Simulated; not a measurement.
**YSF — S-33 NMR of the central transition**

Cell: an entry of the Crystallography Open Database (COD) whose atoms were relaxed with PBE, the cell held.

```cif
data_YSF
_symmetry_space_group_name_H-M 'P6_3/mmc'
_symmetry_Int_Tables_number 194
_cell_length_a 4.0620
_cell_length_b 4.0620
_cell_length_c 16.6930
_cell_angle_alpha 90.000
_cell_angle_beta 90.000
_cell_angle_gamma 120.000
loop_
_atom_site_label
_atom_site_type_symbol
_atom_site_symmetry_multiplicity
_atom_site_Wyckoff_symbol
_atom_site_fract_x
_atom_site_fract_y
_atom_site_fract_z
Y1 Y 2 a 0.0000 0.0000 0.0000
Y3 Y 2 c 0.3333 0.6667 0.2500
S S 4 f 0.3333 0.6667 0.0855
F9 F 2 b 0.0000 0.0000 0.2500
F11 F 2 d 0.3333 0.6667 0.7500
```

One atom of each set is listed.

All values are calculated (DFT, r2SCAN, plane waves and PAW, scalar-relativistic, 500 eV cutoff, Γ-centred 6×6×2 k-points, Fermi–Dirac smearing 0.02 eV), not measured.

S-33 has I = 3/2 and Q = -69.40 mb (Pyykkö 2018); at 11.7 T its Larmor frequency is ν₀ = 38.3 MHz. Only the quadrupole interaction is simulated: positions count from each site's isotropic chemical shift, and J coupling is left out, as are shift anisotropy and dipolar coupling, which fast spinning averages.

Task: Simulate the second-order pattern (fast magic-angle spinning, Gaussian broadening 0.1 kHz) of site S (4 Y at 2.75 Å).

Result: The calculation gives C_Q = -1.17 MHz and η = 0.00, so ν_Q = 0.586 MHz and the centre of gravity lies at -23.4 ppm (-0.896 kHz).

```
offset (kHz)  height
      -2.328       0
      -2.260       2
      -2.191       5
      -2.123       5
      -2.054       5
      -1.986       6
      -1.917       6
      -1.848       6
      -1.780       6
      -1.711       6
      -1.643       6
      -1.574       7
      -1.506       9
      -1.437      40
      -1.368      80
      -1.300      64
      -1.231      49
      -1.163      44
      -1.094      41
      -1.026      39
      -0.957      39
      -0.889      38
      -0.820      39
      -0.751      40
      -0.683      42
      -0.614      46
      -0.546      51
      -0.477      61
      -0.409      85
      -0.340     100
      -0.271      35
      -0.203       2
```

An axis of threefold or higher order runs through S, so V_zz lies along it and η is zero.

Without spin–orbit coupling (the program notes it for Y) the gradients can shift by some per cent, and by up to a factor of two, as the program warns.

The run took 44 s of wall time (44 s of CPU time) and 1 GiB at its peak, on 1 thread of Arm Neoverse V1 (aarch64; 8 cores open to the job, memory cap 2.5 GiB, no GPU), a shared host with a load of 0.6 a core.
